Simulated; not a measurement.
The calculation used DFT PBE, scalar-relativistic, plane waves, PAW. Cutoff 420 eV, Γ-centred meshes of about 0.25 Å⁻¹ or finer for metals and 0.3 Å⁻¹ for insulators (2π included), Gaussian smearing. No spin polarisation.

A search over trial structures of Cs2ScCd2 gave this relaxed cell.

```
Cs Sc Cd
1.0
     1.96577  -13.50059    0.00000
     1.96577   13.50059    0.00000
     0.00000    0.00000    3.91023
Cs Sc Cd
2 1 2
Direct
  0.15630 0.84370 0.00000
  0.84370 0.15630 0.00000
  0.00000 0.00000 0.00000
  0.44480 0.55520 0.50000
  0.55520 0.44480 0.50000
```

Task: Is this structure dynamically stable?

Result: As far as tested, yes. The phonons at Γ show no imaginary mode. (Phonon run: 8×8×8 k mesh, Gaussian smearing of 0.10 eV.) After random moves of the atoms it relaxes back. Other q points weren't tested. The optical modes at Γ run from 20 to 142 cm⁻¹. Around Cs lie 4 Cd at 3.89 Å, 4 Cs at 3.91–3.93 Å and 1 Sc at 4.22 Å; Sc is surrounded by 8 Cd at 3.15 Å, 4 Sc at 3.91–3.93 Å and 2 Cs at 4.22 Å; around Cd lie 1 Cd at 2.98 Å, 4 Sc at 3.15 Å, 4 Cs at 3.89 Å and 4 Cd at 3.91–3.93 Å.

The cell is a metal run without spin; a magnetic state may lie lower. Phonons of metals hang on the k mesh and the smearing.

Wall times, where recorded: PBE cell relaxation (5 atoms), 5 min on one thread; PBE phonon run, 6.5 min on 3 threads. They ran on Intel Xeon Platinum 8488C (Sapphire Rapids). Each time covers all that its run computed. The hosts were shared with other jobs. The program was a development build.
